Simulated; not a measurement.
Calculated with an electronic-structure code: AgAs₂, settings compared

Input:

```yaml
crystal:
  lattice:
    - [-0.04004677, 4.02991971, -0.03944764]
    - [4.06516536, -0.04004677, 0.038017]
    - [1.94675091, 2.06322068, -6.97687207]
  atoms:
    - { symbol: Ag, position: [0.99705, 0.017194, 0.986389] }
    - { symbol: Ag, position: [0.787114, 0.242766, 0.448149] }
    - { symbol: As, position: [0.41686, 0.385709, 0.192992] }
    - { symbol: As, position: [0.209458, 0.591483, 0.652325] }
    - { symbol: As, position: [0.341006, 0.870895, 0.300288] }
    - { symbol: As, position: [0.520304, 0.614709, 0.858075] }
kpoints:
  mp_grid: { grid: [5, 5, 3], shift: [0.0, 0.0, 0.0] }
magnetization:
  spin_polarized: false
scf:
  occupations: { method: fermi_dirac }
hamiltonian:
  pseudopotentials: { kind: paw }
  xc: r2scan
basis:
  ecutwfc: 500
output:
  forces: true
  stress: true
  eigenvalues: true
```

The command:

```bash
dft run input.yaml --threads 1 --pin off --max-ram 2560MiB --backend cpu --events-out ev --progress --plain --runs-dir out
```

Origin of the cell: a known structure type with other elements, at an estimated volume, so it need not be a known compound.

The smearing width isn't typed, so it takes its default of 0.1 eV.

Output of this run (shortened):

```
Pseudopotentials: kind: paw
Pseudopotential: Ag, paw, valence charge 19, recommended cutoff 500 eV (meta_gga), Ag.paw
Pseudopotential: As, paw, valence charge 15, recommended cutoff 500 eV (meta_gga), As.paw
Functional definition: r2SCAN
  exchange = r2scan_x(k0 = k0, k1 = k1, a1 = a1)
  correlation = r2scan_c
Crystal: 6 atoms, lattice volume = 114.253 Å³
Basis set: ecut = 500 eV, 2923 PW (Γ), exchange–correlation on 120×120×240 points (64 copies of the dense FFT grid, shifted against one another)
Bands: 59, of which v1, the nominal top of the filled ones, is band 49 counted from 1 (48 counted from 0)
Symmetry: 1 space group operations
Space group: P1 (ITA 1), of the structure as read, at distance tolerance 4.9e-5 Å
[… 7 lines left out …]
Initial density: superposition of atomic densities (neutral atoms: chi_scale 0, normalization atom), corrected by the library's trained network
Functional: x = r2scan, c = r2scan; τ floored in thin density (d = 2e-4 eV/Å³)
SCF iter   1: F=—  HF=-34660.834255 eV  Δρ=8.90e-3  dr2=1.02e-1  dr2_τ=2.07e-2  defer=17
SCF iter   2: F=—  HF=-34660.856031 eV  Δρ=4.76e-3  dr2=2.99e-2  dr2_τ=1.77e-3  defer=85
SCF iter   3: F=—  HF=-34660.855986 eV  Δρ=2.24e-3  dr2=8.83e-3  dr2_τ=1.39e-4  defer=85
SCF iter   4: F=—  HF=-34660.855454 eV  Δρ=5.58e-4  dr2=6.19e-4  dr2_τ=2.07e-5  defer=85
SCF iter   5: F=—  HF=-34660.855378 eV  Δρ=2.54e-4  dr2=1.29e-4  dr2_τ=2.33e-6  defer=85
SCF iter   6: F=—  HF=-34660.855360 eV  Δρ=1.03e-4  dr2=1.38e-5  dr2_τ=4.12e-7  defer=85
SCF iter   7: F=—  HF=-34660.855368 eV  Δρ=3.22e-5  dr2=1.79e-6  dr2_τ=2.76e-8  defer=85
SCF iter   8: F=—  HF=-34660.855368 eV  Δρ=1.51e-5  dr2=4.03e-7  dr2_τ=1.08e-8  defer=85
SCF iter   9: F=-34660.855368 eV  HF=-34660.855368 eV  Δρ=4.78e-6  dr2=3.76e-8  dr2_τ=1.39e-9
SCF 1 converged in 9 iterations: F = -34660.855368 eV  dr2 = 3.76e-8
SCF converged after 9 iterations
Free energy (F): -34660.855368 eV
Harris-Foulkes:  -34660.855368 eV  (|F-HF|=1.38e-8)
Internal energy: -34660.755053 eV  (E = F + TS)
E sigma→0 (E₀):  -34660.805210 eV
Entropy (-TS):   -0.100315 eV (-16.719 meV/atom)
Fermi energy:    13.386240 eV
--- Per-component energies (eV) ---
  E_band       = -1480.440753
  E_kinetic    = 1482.432847
  E_local      = -11606.408222  (includes V_loc(G=0)·N_el)
  E_nonlocal   = -2513.806567
  E_hartree    = 5972.935627
  E_xc         = -658.208339
  E_vxc        = -870.478790  (∫ρ·V_xc dr)
  E_paw        = -15236.193793  (= ΣΔE_a)
  E_vpaw       = 25.761213  (= ΣTr[D̂ρ^β])
  E_aug_tail   = 0.000097  (compensation charges beyond the density's cutoff)
  E_vtau       = 56.190104  (kinetic-family band-sum trace: ∫τ·v_τ [+ j·A + Jᵃ·Aᵃ] dr)
  E_ewald      = -12094.658451
  E_core_change = -6.848253  (= ΣΔE_core)
  E_smearing   = -0.100315  (= −TS)
  Σ components = -34660.855368   (vs F -34660.855368, Δ=0.00e0)
--- Forces (eV/Å), atoms counted from 1 ---
  atom   1  Ag    -0.105905     0.041872     0.386924
  atom   2  Ag     0.202553    -0.197125    -0.821972
  atom   3  As     4.180648     0.571733     2.097444
  atom   4  As    -1.315078    -1.370736     0.849392
  atom   5  As    -4.258328    -0.352219    -2.584745
  atom   6  As     1.296119     1.306469     0.072978
  max |Σ_I F_I| component: 2.08e-5 eV/Å
--- Stress (GPa, compression-positive) ---
       35.093239       1.685283       5.372098
        1.685283       6.483831      -4.376672
        5.372100      -4.376673      20.124602
  P = ⅓ Tr σ = 20.5672 GPa (205.672 kbar)
```

The same input was run again with these changes:

1. `magnetization` { spin_polarized: false } → { spin_polarized: true } (starts: flip); typed moments: none
2. `scf.mixing.algorithm` default → broyden; `scf.mixing.beta` default → 0.05; `kpoints.mp_grid.grid` [5, 5, 3] → [2, 2, 2]
3. `crystal.symmetry` default → { detect: false }; `kpoints.mp_grid.grid` [5, 5, 3] → [2, 2, 1]
4. `basis.xc_grid` default → 4

```csv
run,end,SCF iterations,P (GPa),max force component (eV/Å),moment (μB),ΔE(σ→0) (meV/atom)
base,converged,9,20.57,4.258,–,0
1,converged,12,20.57,4.258,0.00,0.00
2,converged,22,20.72,4.484,–,-63.55
3,converged,9,21.05,6.119,–,-160.33
4,converged,9,20.57,4.258,–,0.00
```

Energies are compared only where functional, datasets, charge and starting cell are the same.

Not properties of the system: run 2 (too coarse or loose: `kpoints.mp_grid.grid` = [2, 2, 2]), run 3 (too coarse or loose: `kpoints.mp_grid.grid` = [2, 2, 1]).

Caveats of the base run: the k mesh is coarse if the cell is a metal.

Run 1: spin is on but no moment was typed.

The base run ran for 34 s of wall time on 1 CPU thread(s) of a shared host, from the program's own first density.
